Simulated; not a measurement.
## Structure types of InAs compared at 51 GPa

Structure types of InAs are relaxed in primitive cells with their symmetry kept at 51 GPa, on PAW files; LAPW relaxes the small cells further and takes the PAW cell for the others (marked *). The enthalpy is E + pV at zero temperature, without zero-point motion. Only the types listed were tried, and differences under about 5 meV/atom are mesh noise. The real phase may be another.

Computed with an electronic-structure code; functional PBE, scalar-relativistic. Settings: Fermi–Dirac smearing of 0.08 eV, no spin polarisation. Methods: LAPW: all electrons, basis error target 0.5 meV/atom; PAW: frozen-core files, cutoff 420 eV.

k meshes: rocksalt 14×14×14, CsCl 14×14×14, zincblende 12×12×12, wurtzite 9×9×5, NiAs 10×10×6.

| start type | ends as | a, b, c (Å) | V (Å³/atom) | H − H(lowest), LAPW (meV/atom) |
| --- | --- | --- | --- | --- |
| rocksalt | rocksalt, Fm-3m | 5.109, 5.109, 5.109 | 16.67 | ? |
| CsCl | CsCl, Pm-3m | 3.159, 3.159, 3.159 | 15.77 | 0.0 |
| zincblende | zincblende, F-43m | 5.402, 5.402, 5.402 | 19.71 | 1115.9 |
| wurtzite* | wurtzite, P6_3mc | 3.710, 3.710, 6.567 | 19.57 | 1111.0 |
| NiAs* | NiAs, P6_3/mmc | 3.490, 3.490, 6.351 | 16.75 | ? |

Question: Fill in "H − H(lowest), LAPW (meV/atom)" for the row "rocksalt".

Answer: 72.6.

Question: What belongs in the row "NiAs*", column "H − H(lowest), LAPW (meV/atom)"?

Answer: 164.7.

Question: Split the lead of CsCl over rocksalt into energy and pV.

Answer: For rocksalt less CsCl: ΔE = -215.0 meV/atom, and p·ΔV = 51 GPa × +0.9033 Å³ × 6.242 meV/(GPa·Å³) = +287.5 meV/atom, together 72.5 meV/atom. CsCl wins by its smaller volume, against the internal energy.

Time and hardware: 10 timed runs behind this (inputs of 2 to 4 atoms) needed 9.1 to 83 s of wall time each (median 34 s), on one thread of Intel Xeon 6975P-C (Granite Rapids). Launch command: `dft run input.yaml --threads 1 --pin off --max-ram 3584MiB --backend cpu --events-out ev --progress --plain --runs-dir out`. The hosts were shared with other jobs. The program was a development build.
